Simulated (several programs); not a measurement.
Many methods on one cell: WS2 (bilayer, stacking AA)

A WS2 bilayer, stacking AA, relaxed with r2SCAN+rVV10 in the unnamed code, was computed with several methods. In-plane lattice: a = 3.169 Å, b = 3.169 Å, γ = 120.0°; thickness between the outer nuclei 9.98 Å. W has 6 S at 2.41 Å; S has 3 W at 2.41 Å. The cell comes from a prototype generator: it can be a known phase or a hypothetical one. Spin polarisation is off.

```yaml
crystal:
  lattice:
    - [3.16886, 0.00000, 0.00000]
    - [-1.58443, 2.74432, 0.00000]
    - [0.00000, 0.00000, 43.90014]
  atoms:
    - { symbol: W, position: [0.33333, 0.66667, 0.24088] }
    - { symbol: S, position: [0.66667, 0.33333, 0.27649] }
    - { symbol: S, position: [0.66667, 0.33333, 0.20529] }
    - { symbol: W, position: [0.33333, 0.66667, 0.39693] }
    - { symbol: S, position: [0.66667, 0.33333, 0.43253] }
    - { symbol: S, position: [0.66667, 0.33333, 0.36133] }
```
Periodic in the plane only; c spans the vacuum.

Gaps and times are for a single point on this cell. Times are rough, from shared hosts (Intel Xeon Platinum 8375C CPU @ 2.90GHz; Intel Xeon Processor @ 2.50GHz), and each method has its own mesh and cell size. GFN1-xTB (tblite), GFN2-xTB (tblite) treat a cluster of cells at its zone centre, which samples few k points: where these miss a band edge, the gap comes out too large for that reason alone. Gaps from k meshes are read at a limited set of points (mesh, symmetry points, PBE's band edges), so each method's own least gap may be somewhat smaller. xTB and the PM methods were fitted mostly to molecules, and can miss a solid's gap by electronvolts. Times of the plane-wave ladder aren't listed, since it ran on unlike processors and cards. GLLB-SC's gap includes the derivative discontinuity. d marks a direct gap, i an indirect one (no mark: not told apart), a dash a value that wasn't computed or didn't pass its checks.

| method | kind | gap (eV) | atoms computed | processor time |
| --- | --- | --- | --- | --- |
| GFN1-xTB (tblite) | tight binding | 2.37 | cluster | – |
| light PBE (260 eV and a coarse mesh) | light plane-wave | 1.64 i | 6 | 5.3 s |
| GFN2-xTB (tblite) | tight binding | 1.53 | cluster | – |
| PBE | semilocal | 1.65 i | 6 | – |
| r2SCAN | semilocal | 1.75 i | 6 | – |
| LDA | semilocal | 1.62 i | 6 | – |
| GLLB-SC (GPAW) | model potential | 2.26 | 6 | – |
| PBE+SOC | semilocal | 1.56 i | 6 | – |
| LC-ωPBE | hybrid | 6.08 i | 6 | – |
| HSE06 | hybrid | 2.16 i | 6 | – |
| PBE0 | hybrid | 2.82 i | 6 | – |

Against HSE06 (2.16 eV) and with closed or daggered gaps left aside, the nearest gap at the points sampled is that of GLLB-SC (GPAW) (+0.10 eV) and the farthest that of LC-ωPBE (+3.92 eV). HSE06 is only a yardstick of convenience, and nearness to it can be luck.

Runs without a result: PM7 (MOPAC) (single point, out of time).

Only the rows marked +SOC include spin-orbit coupling.
